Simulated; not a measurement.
Level of theory: DFT PBE, scalar-relativistic, plane waves, PAW. All cells share a 420 eV cutoff and Γ-centred k meshes spaced at most about 0.3 Å⁻¹ (about 0.25 or finer for metals, 2π included). No spin polarisation in the final relaxations.

Temperature and zero-point effects are left out. Both are relaxed sheets, periodic along a and b.

Compare these two cells of GaAs, each relaxed at this level.

A. Layer group p-6m2 (No. 78), a = 4.093 Å, b = 4.093 Å, γ = 120.0°, thickness 0.00 Å between the outermost nuclei. Ga at height 0.00 Å has 3 As at 2.36 Å; As at height 0.00 Å has 3 Ga at 2.36 Å.

B. Layer group p4/nmm (No. 64), a = 5.093 Å, b = 5.093 Å, γ = 90.0°, thickness 0.41 Å between the outermost nuclei. Ga at height 0.41 Å has 4 As at 2.56 Å; As at height 0.21 Å has 4 Ga at 2.56 Å.

**Question.** Which would you expect to be lower, and how large is the difference?

**Answer.** A is lower, by 211 meV/atom. A has layer group p-6m2 (No. 78), 7.3 Å²/atom and no gap on its mesh; B has layer group p4/nmm (No. 64), 6.5 Å²/atom and no gap. Counting As atoms around Ga (those within 1.25 times the shortest such distance or 1.15 times the sum of covalent radii), A has Ga 3 and B has Ga 4. Even the lower one lies +0.11 eV/atom against the reference forms of the elements (uncorrected), so neither is stable at this level. Both come from invented guesses.

The zero gap of p-6m2 may come from the functional, which often closes small gaps, or the cell may be a true semimetal. Cells relaxed within their symmetry can be saddle points.

Of two of the runs behind this (PBE cell relaxation; inputs of 2 to 4 atoms), the shorter took 1.7 min of wall time and the longer 3.5 min, on one thread of Arm Neoverse V2. Launch command: `dft run input.yaml --threads 1 --pin off --max-ram 2560MiB --backend cpu --events-out ev --progress --plain --runs-dir out`. The hosts were shared, so the times are rough. The program was a development build.
